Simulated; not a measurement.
Cd₆Te: from a guess to a relaxed structure

Method: DFT PBE, scalar-relativistic, plane waves, PAW. Cutoff 420 eV, Gaussian smearing, Γ-centred meshes. Cell and atoms relax first on a coarse mesh, the cell is then made exact in the group found at 0.06 to 0.08 Å, and last on a converged mesh; the steps can't lower the symmetry of their start. No spin polarisation.

This trial cell of Cd₆Te was written down by chemical analogy (P4/mmm, No. 123). Its size is a guess.

```xyz
7
Lattice="4.5000 0.0000 0.0000 0.0000 4.5000 0.0000 0.0000 0.0000 8.4000" Properties=species:S:1:pos:R:3 pbc="T T T"
Cd    0.0000    2.2500    6.3000
Cd    0.0000    0.0000    4.2000
Cd    2.2500    0.0000    6.3000
Cd    0.0000    2.2500    2.1000
Cd    2.2500    2.2500    4.2000
Cd    2.2500    0.0000    2.1000
Te    0.0000    0.0000    0.0000
```

Energies over the elements count from the elements' standard structures at the same level, with no fitted energy shifts.

Q: Describe the relaxed structure.

A: The symmetry stays P4/mmm (No. 123). The volume per atom grows by 6.5 %, from 24.3 to 25.9 Å³. The shortest distance goes from 3.08 Å (Cd–Te and Cd–Cd) to 3.16 Å (Cd–Cd). Conventional cell: a = 4.501 Å, c = 8.941 Å. Cd on a site of symmetry 2mm is surrounded by 8 Cd at 3.16–3.18 Å and 2 Te at 3.18 Å; Cd on a site of symmetry 4/mmm has 12 Cd at 3.16–3.18 Å; Cd on a second site of symmetry 4/mmm is surrounded by 12 Cd at 3.16–3.18 Å; Te has 8 Cd at 3.18 Å.

```yaml
crystal:
  lattice:
    - [4.50136, 0.00000, 0.00000]
    - [0.00000, 4.50136, 0.00000]
    - [0.00000, 0.00000, 8.94107]
  atoms:
    - { symbol: Cd, position: [0.00000, 0.50000, 0.74804] }
    - { symbol: Cd, position: [0.00000, 0.00000, 0.50000] }
    - { symbol: Cd, position: [0.50000, 0.00000, 0.74804] }
    - { symbol: Cd, position: [0.00000, 0.50000, 0.25196] }
    - { symbol: Cd, position: [0.50000, 0.50000, 0.50000] }
    - { symbol: Cd, position: [0.50000, 0.00000, 0.25196] }
    - { symbol: Te, position: [0.00000, 0.00000, 0.00000] }
```

Q: How does it come out in energy, and is it a metal?

A:

- Energy over the elements: −0.02 eV/atom
- Gap on the 8×8×4 mesh of the 7-atom cell: 0 eV (a metal)

The formation energy is too near zero to say whether this cell lies below the elements.

The last run used Gaussian smearing of 0.10 eV. The k mesh leaves some 4 meV/atom of noise in the energy of each metallic cell. These runs have no spin–orbit coupling, which can matter for Te. The reference form of Te is held partly by dispersion forces, which this level lacks. Symmetry constrained the relaxation, so the result can be a saddle point.

Of two of the runs behind this (PBE cell relaxation; inputs of 7 atoms), the shorter needed 41 s of wall time and the longer 3.1 min, on one thread of Intel Xeon Platinum 8175M (Skylake/Cascade Lake). Launch command: `dft run input.yaml --threads 1 --pin off --max-ram 2560MiB --backend cpu --events-out ev --progress --plain --runs-dir out`. The hosts were shared with other jobs. The program was a development build.
